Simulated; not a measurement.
## Pd₃PtS₈ (P-1) at 3 levels of theory

One geometry, relaxed with PBE; plane waves with PAW potentials, scalar-relativistic. No spin polarisation. Gaps are the least over mesh and band path; pressure is positive in compression.

```
CELL_PARAMETERS angstrom
5.48608 -0.00077 -0.00455
-0.00253 5.57723 -0.00686
-0.05277 -0.05460 9.03927
ATOMIC_POSITIONS crystal
Pd 0.00000 0.50000 0.50000
Pd 0.50000 0.50000 0.00000
Pd 0.00000 0.00000 0.00000
Pt 0.50000 0.00000 0.50000
S 0.60586 0.11220 0.06980
S 0.10432 0.38781 0.93015
S 0.39427 0.61300 0.42977
S 0.89254 0.88903 0.56954
S 0.10746 0.11097 0.43046
S 0.60573 0.38700 0.57023
S 0.89568 0.61219 0.06985
S 0.39414 0.88780 0.93020
```

```
 level  cutoff (eV)  k mesh  gap (eV)  pressure (GPa)
   PBE          420   6×6×4      0.84             0.0
r2SCAN          500   6×6×4      1.00            -1.8
   LDA          420   6×6×4      0.77            -5.5
```

Spin-orbit coupling matters for the bands of heavy elements and is left out. The cell holds layers, chains or molecules and no dispersion correction was added, so their binding is poorly described.

It was reached by relaxing an invented guess, and it needn't be the stable form of this composition.

Wall time of the runs with 12 atoms in the input, where recorded: PBE single point, 3.6 min; LDA single point, 3.6 min; PBE cell relaxation, 5.3 min; r2SCAN single point, 6.5 min. They ran on 4 threads of Intel Xeon at 2.5 GHz (Skylake/Cascade Lake). This isn't a like-for-like benchmark. The hosts were shared, so the times are rough. The program was a development build.
